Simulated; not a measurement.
Here is an unrelaxed guess for Ta2O5.

```cif
data_structure
_symmetry_space_group_name_H-M 'Cmmm'
_symmetry_Int_Tables_number 65
_cell_length_a 7.5380
_cell_length_b 13.0562
_cell_length_c 4.5362
_cell_angle_alpha 90.000
_cell_angle_beta 90.000
_cell_angle_gamma 90.000
_cell_volume 446.44
loop_
_atom_site_label
_atom_site_type_symbol
_atom_site_symmetry_multiplicity
_atom_site_Wyckoff_symbol
_atom_site_fract_x
_atom_site_fract_y
_atom_site_fract_z
_atom_site_occupancy
Ta1 Ta 4 j 0.50000 0.16667 0.50000 1
O1 O 4 i 0.50000 0.19347 0.00000 1
O2 O 4 f 0.25000 0.25000 0.50000 1
O3 O 2 c 0.50000 0.00000 0.50000 1
```

All numbers below come from an electronic-structure code, DFT PBE, scalar-relativistic, plane waves, PAW. Settings: cutoff 420 eV, Γ-centred mesh 3×3×4 on the computed 7-atom cell, Gaussian smearing of 0.10 eV; no spin polarisation.

The zero of energy is the elements' standard structures at the same level (O₂ as a molecule); no fitted shifts are applied.

Q: How far from equilibrium is it?

A: The pressure is -23.7 GPa (the mean over three directions, positive in compression), the largest force is 2.00 eV/Å, and the energy is −1.50 eV/atom against the elements. The shortest distance is 2.18 Å.

Q: How much does it gain on relaxing, and where does it end?

A: Relaxing gains about 1.3 eV/atom in 12 ionic steps and ends at −2.770 eV/atom on the finer mesh. The symmetry goes from Cmmm (No. 65) to P6/mmm (No. 191). The volume per atom shrinks by 33.7 %, from 31.9 to 21.1 Å³. The shortest distance goes from 2.18 Å (Ta–O) to 1.91 Å (Ta–O). Conventional cell: a = 6.620 Å, c = 3.901 Å. Ta is surrounded by 5 O at 1.91–1.95 Å; around O on a site of symmetry -6m2 lie 2 Ta at 1.95 Å; O on a site of symmetry mmm is surrounded by 2 Ta at 1.91 Å.

The last run used a 6×6×8 mesh (in the run's order of axes) for its 7-atom cell and Gaussian smearing of 0.02 eV. The end has Cmmm (No. 65) at a tolerance of 0.01 Å; the cell shown is made exact in the group found at 0.02 Å. Spin–orbit coupling, which can matter for Ta, is left out. The relaxation can't lower the symmetry of the start. A later test with randomly moved atoms led to a structure 6 meV/atom lower, so this end is a saddle point or a shallow minimum.

Wall-clock times with 7 atoms in the input, where recorded: PBE single point, 4.5 s; PBE cell relaxation (2 runs), 35 to 88 s each. They ran on one thread of Arm Neoverse V2. Launch command: `dft run input.yaml --threads 1 --pin off --max-ram 2560MiB --backend cpu --events-out ev --progress --plain --runs-dir out`. Each time covers all that its run computed. The hosts were shared with other jobs. The program was a development build.
